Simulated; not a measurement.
NaCl (P6_3/mmc) at 2 levels of theory

One geometry, relaxed with PBE; plane waves with PAW potentials, scalar-relativistic. No spin polarisation. Gaps are the least over mesh and band path; pressure is positive in compression.

```xyz
4
Lattice="4.7850 0.0000 0.0000 -2.3925 4.1440 0.0000 0.0000 0.0000 5.6565" Properties=species:S:1:pos:R:3 pbc="T T T"
Na    0.0000    2.7626    5.3031
Na    2.3925    1.3813    2.4748
Cl    0.0000    2.7626    2.4746
Cl    2.3925    1.3813    5.3029
```

```tsv
level	cutoff (eV)	k mesh	gap (eV)	pressure (GPa)
PBE	420	6×6×4	4.74	0.0
```

Task: What comes out on the same cell with r2SCAN?

Result:
```json
{"level": "r2SCAN", "cutoff (eV)": "500", "k mesh": "6×6×4", "gap (eV)": "5.37", "pressure (GPa)": "-0.8"}
```

It was reached by relaxing an invented guess, and it needn't be the stable form of this composition.

Time and hardware: 3 of the runs behind this (inputs of 4 atoms) took 33 to 49 s of wall time each, on one thread of Intel Xeon 6975P-C (Granite Rapids). The hosts were shared, and the program was a development build.
